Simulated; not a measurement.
Energy ranking of BeCd3S2 structures

Method: DFT PBE, scalar-relativistic, plane waves, PAW. Settings: cutoff 420 eV, Γ-centred meshes spaced at most about 0.3 Å⁻¹, and about 0.25 Å⁻¹ or finer for metals (2π included), Gaussian smearing. No spin polarisation.

Formation energies are uncorrected and refer to the elements' standard structures at the same level.

Temperature and zero-point effects are left out. Larger cells and other orderings weren't all tried, so the list isn't exhaustive. Weakly bound directions are ill-defined at this level, which has no dispersion term (P-4m2 at 26.6 Å³/atom), and this can change margins and order among such cells. The reference form of S is held partly by dispersion forces, which this level lacks.

Invented guesses were relaxed alike, and ends that match in structure were merged. ΔE counts from the first row. Coordination counts S atoms around Be and Cd (those within 1.25 times the shortest such distance or 1.15 times the sum of covalent radii, 1.27 where that leaves under three; the shortest distance is added where it exceeds 1.18 times the sum of covalent radii; a slash parts the counts of unlike sites). The ends were matched against large subsets of the Crystallography Open Database and the Materials Project, so a missing match doesn't prove that a structure is unreported.

```tsv
#	reached from	type and space group	atoms	Å³/atom	coordination	ΔE (meV/atom)	gap on mesh (eV)	in databases
1	Li3MnAs2 type (P-4m2)	P-4m2 (No. 115)	6	26.6	Be 4 from 2.5 Å, Cd 4/4 from 3.9 Å	0	0.00	no match
2	Hf2SiAs3 type (P-4m2)	P-4m2 (No. 115)	6	21.1	Be 4 from 3.5 Å, Cd 4 from 3.5 Å/5	134	0.00	no match
3	TbCo2Ni3 type (Cmmm)	Cmmm (No. 65)	6	23.0	Be 8 from 4.0 Å, Cd 4/4 from 3.5 Å	471	0.00	no match
4	TbAl3Cu2 type (P6/mmm)	P6/mmm (No. 191)	6	25.2	Be 6 from 3.9 Å, Cd 4	503	0.00	no match
5	random cell	I4/mmm (No. 139)	6	26.7	Be 8 from 3.8 Å, Cd 2/8 from 3.8 Å	689	0.00	no match
```

The lowest: Space group P-4m2 (No. 115), tetragonal, a = 4.114 Å, c = 9.442 Å. Be is surrounded by 4 S at 2.46 Å and 4 Cd at 2.91 Å; around Cd on its first site lie 4 Cd at 2.91 Å; Cd on its second site has 4 Cd at 2.91 Å; Cd on its third site has 4 S at 2.46 Å and 4 Be at 2.91 Å; around S lie 2 Be at 2.46 Å and 2 Cd at 2.46 Å. Its energy over the elements is −0.09 eV/atom. A negative formation energy is needed for stability but isn't enough: competing phases decide. An observed structure of this formula, if there is one, may be missing.

```
Be Cd S
1.0
     4.11413    0.00000    0.00000
     0.00000    4.11413    0.00000
     0.00000    0.00000    9.44164
Be Cd S
1 3 2
Cartesian
  0.0000 0.0000 4.7208
  2.0571 2.0571 0.0000
  0.0000 0.0000 0.0000
  2.0571 2.0571 4.7208
  0.0000 2.0571 3.3668
  2.0571 0.0000 6.0748
```

The second: Space group P-4m2 (No. 115), tetragonal, a = 3.747 Å, c = 9.020 Å. Be is surrounded by 4 Cd at 2.65 Å; around Cd on a site of symmetry 2mm lie 5 S at 2.66–2.79 Å, 10 Cd at 3.66–3.75 Å and 2 Be at 3.75 Å; Cd on a site of symmetry -4m2 has 4 Be at 2.65 Å; S is surrounded by 5 Cd at 2.66–2.79 Å. Counting S atoms around Be and Cd, the first has Be 4 from 2.5 Å, Cd 4/4 from 3.9 Å and the second has Be 4 from 3.5 Å, Cd 4 from 3.5 Å/5. Cells relaxed within their symmetry can be saddle points. Some structure types and database cells were kept out of the candidates from the start, so a known form may be missing.
